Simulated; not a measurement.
Method: r2SCAN, no spin polarisation; PAW, plane waves to 500 eV, 4×4×4 (shifted by 0.5, 0, 0.5 steps) mesh, fermi-dirac occupations (width 0.0139 eV), atoms fixed.

Computed maps in the lattice plane spanned by a (left to right, 6.32 Å, 19 points from zero) and b (bottom to top, 6.27 Å, 19 points from zero), 116° apart, at height 0.505 along c. The fields are smooth PAW ones with compensation charges, not the true ones near nuclei.

Valence density. Digits on a logarithmic scale: 0 up to 0.03 e/Å³, each further digit a factor of 1.6, 9 from 1.3 e/Å³ up:
```
3222345554322111233
4334678865321123455
6556999975311246777
6569999985212468888
7679999974224688788
6689999853235786588
6689998642246887887
5578876542246788876
4567777643245777765
4567888753235667665
5578888753234578876
6788478742235799997
6787688632247999997
6788886421358999996
6778764212469999975
5566542112469999754
3443321123467886533
2221111223455554211
1111123343333322111
```

ELF. Ten even steps from '0' (0.00) to '9' (0.89):
```
2111233221000000133
6422344332100015777
8523422342100279999
8523100243102799989
8332000342006997269
6231002431028981069
4243123220048961488
2233333430048988885
1123578751037898742
1257899861025664322
2578558971012323332
3783029971012332233
4981079950024300032
6986799710134100132
7999998200244000333
6888862000234223423
3555310000123444212
0000000000112332100
0000011111011110000
```

Q: The cell is TlS. Which atoms lie within 0.2 Å of this plane, and where (fractions of a and b)?

A: Tl at (0.77, 0.26), Tl at (0.26, 0.74), S at (0.21, 0.35), S at (0.81, 0.67). The whole cell:
```
Tl S
1.0
    -3.82427    3.75952    3.33587
     3.78946   -3.75690    3.29301
     3.84825    3.78088   -3.33287
Tl S
4 4
Direct
  0.76577 0.26496 0.50465
  0.25788 0.73862 0.50772
  0.23991 0.24382 0.00750
  0.74831 0.75095 0.99580
  0.68747 0.20480 0.86514
  0.21480 0.35049 0.51625
  0.33116 0.81896 0.14590
  0.80573 0.66910 0.47811
```

Origin: a known structure type with other elements, at an estimated volume, so it need not be a known compound. Caveats: atoms or cell far from equilibrium.

Run time: the run behind this (8 atoms in its input) took 99 s of wall time on one thread (processor not recorded). The program was a development build.
